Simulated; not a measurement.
# Trial structures of YBiCl6

YBiCl6 was placed in 8 structures, borrowed from other compounds or built from prototypes, and relaxed with PBEsol and then r2SCAN+rVV10, symmetry kept. Energies are static, from a final single point; gaps are the least over its mesh and special points. Simulated, non-magnetic, generated structures, which need not be known phases.

```csv
start,ends in,volume (Å³/atom),"energy, r2SCAN+rVV10 (meV/atom)","gap, r2SCAN+rVV10 (eV)",shaken (PBEsol)
MgTiF6 type (No. 148),R-3,27.90,0,3.94,returns (8 atoms)
KCrF6 type (No. 148),R-3,30.59,71,3.96,returns (8 atoms)
AlSiNi6 type (No. 123),P4/mmm,21.04,636,0.63,falls 564 meV
LiVF6 type (No. 225),Fm-3m,37.65,114,4.16,falls 65 meV
LaAlH6 type (No. 166),R-3m,25.90,467,1.93,falls 404 meV
MgZrF6 type (No. 225),Fm-3m,37.65,114,4.16,falls 65 meV
LaYMg6 type (No. 38),Amm2,26.90,0,3.60,returns (8 atoms)
TiCuF6 type (No. 2),R-3,27.94,0,3.94,returns (8 atoms)
```
Energies count from the lowest cell; the last column tells what a randomly displaced small cell does when relaxed without symmetry, which tests only the distortions that fit it.

The two lowest cells, from LaYMg6 type (No. 38) and MgTiF6 type (No. 148), differ by 0 meV an atom, too little for a functional to decide. Other structures, not tried here, could lie lower.

The start from TiCuF6 type (No. 2) relaxes into the same structure as MgTiF6 type (No. 148). The start from MgZrF6 type (No. 225) relaxes into the same structure as LiVF6 type (No. 225). The cells shaken are PBEsol's, whose volumes can differ from those tabled by ten per cent. The falls are PBEsol's, in meV an atom on the shaken cell's own mesh; a cell that falls isn't a minimum, and its place in the table may change once it distorts.

The cells in order of energy (the first three):
- LaYMg6 type (No. 38): Amm2, 26.90 Å³ an atom. Y is surrounded by 8 Cl at 2.64–2.91 Å; Bi is surrounded by 8 Cl at 2.69–2.97 Å; Cl is surrounded by 2 Y at 2.80 Å and 1 Bi at 2.97 Å; Cl is surrounded by 2 Y at 2.64 Å; Cl is surrounded by 2 Bi at 2.87 Å and 1 Y at 2.91 Å; Cl is surrounded by 2 Bi at 2.69 Å.
- MgTiF6 type (No. 148): R-3, 27.90 Å³ an atom. Y has 6 Cl at 2.64 Å; Bi has 6 Cl at 2.72 Å; Cl has 1 Y at 2.64 Å and 1 Bi at 2.72 Å.
- KCrF6 type (No. 148): R-3, 30.59 Å³ an atom. Around Y lie 6 Cl at 2.66 Å; around Bi lie 6 Cl at 2.74 Å; around Cl lie 1 Y at 2.66 Å and 1 Bi at 2.74 Å.

The lowest symmetric cell:
```
Y Bi Cl
1.0
     3.85251    0.00000    0.00000
     0.00000    4.26745    6.54453
     0.00000   -4.26745    6.54453
Y Bi Cl
1 1 6
Cartesian
  1.9263 0.0000 6.4803
  0.0000 0.0000 13.1503
  0.0000 1.5458 7.8027
  0.0000 -1.5458 7.8027
  0.0000 0.0000 4.6798
  1.9263 2.6360 5.2498
  1.9263 -2.6360 5.2498
  1.9263 0.0000 1.9409
```

Spin-orbit coupling is left out; in compounds of Pb, Bi, Tl or Hg it can lower a gap by up to about 1 eV, split its edges or invert the bands.

For some runs the program warns that the potential is rough where the density is thin, which bears on the empty states there.

Wall times with 8 atoms in the input: r2SCAN+rVV10 single point (8 runs), 13 to 37 s each; PBEsol relaxation (16 runs), 13 s to 4.2 min each; r2SCAN+rVV10 relaxation (8 runs), 37 s to 3.1 min each. They ran on 4 threads of Arm Neoverse V1 or Arm Neoverse V2. Launch command: `dft run input.yaml --threads 4 --pin off --max-ram 4608MiB --backend cpu --events-out ev --progress --plain --runs-dir out`. Each time covers all that its run computed. The hosts were shared, and the program was a development build.
